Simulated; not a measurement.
**Li3Bi: a single-point run**

Aim: a sound single-point run of Li3Bi. The structure is shown as the input types it. The cell is built on a prototype (BiF3 type) and needn't be the phase found in nature.

Program: an electronic-structure code. Level of theory: density functional or hybrid calculation with the settings of its input, plane waves (as first typed). These are calculated values, not measurements.

1 further run of the same task is left out (it didn't finish).

## Step 1: Starting point

It takes space group Fm-3m (No. 225, cubic). The conventional cell has a = 6.701 Å, b = 6.701 Å, c = 6.701 Å, α = 90.00°, β = 90.00°, γ = 90.00°. Li (site symmetry -43m) has 4 Li at 2.90 Å and 4 Bi at 2.90 Å as nearest neighbours. Around Li (site symmetry m-3m) lie 8 Li at 2.90 Å. Around Bi (site symmetry m-3m) lie 8 Li at 2.90 Å.

As a file:

```cif
data_structure
_symmetry_space_group_name_H-M 'Fm-3m'
_symmetry_Int_Tables_number 225
_cell_length_a 6.7014
_cell_length_b 6.7014
_cell_length_c 6.7014
_cell_angle_alpha 90.000
_cell_angle_beta 90.000
_cell_angle_gamma 90.000
_cell_volume 300.95
loop_
_atom_site_label
_atom_site_type_symbol
_atom_site_symmetry_multiplicity
_atom_site_Wyckoff_symbol
_atom_site_fract_x
_atom_site_fract_y
_atom_site_fract_z
_atom_site_occupancy
Li1 Li 8 c 0.25000 0.75000 0.75000 1
Li2 Li 4 b 0.50000 0.00000 0.00000 1
Bi1 Bi 4 a 0.00000 0.00000 0.00000 1
```

## Step 2: The run

The input, input.yaml:

```yaml
crystal:
  lattice:
    - [0.0, 3.3506946049, 3.3506946049]
    - [3.3506946049, 0.0, 3.3506946049]
    - [3.3506946049, 3.3506946049, 0.0]
  atoms:
    - { symbol: Li, position: [0.25, 0.25, 0.25] }
    - { symbol: Li, position: [0.75, 0.75, 0.75] }
    - { symbol: Li, position: [0.5, 0.5, 0.5] }
    - { symbol: Bi, position: [0.0, 0.0, 0.0] }
kpoints:
  mp_grid: { grid: [4, 4, 4] }
hamiltonian:
  xc: r2scan
scf:
  occupations: { method: fixed }
  n_extra_bands: 5
  convergence: { dr2_threshold: 0.01 }
  max_iter: 58
output:
  forces: true
  stress: true
  eigenvalues: true
```

Command:

```sh
$ dft run input.yaml --threads 4 --pin off --max-ram 3686MiB --backend cpu --events-out ev --progress --plain --runs-dir out
```

Q: Will this input give a usable result? If not, why, and what should change?

The run converged and reported no error, with warnings (force scf threshold loose, stress scf threshold loose). Its log warns: «scf.convergence.dr2_threshold = 1e-2 eV is looser than this run's default, which is 1e-7 eV or tighter. The error in the forces grows as the threshold's square root ...»

The threshold asked is loose, but the program put off the close and ended at dr2 = 2.4e-7, so little accuracy was lost here.

The test: delete scf.convergence.dr2_threshold (the default then holds).

Of two timed runs behind this (inputs of 4 atoms), the shorter took 2.1 s of wall time and the longer 2.3 s, on 4 threads of Arm Neoverse N1. Among them: r2SCAN single point, 2.1 s. The hosts were shared with other jobs. The program was a development build.
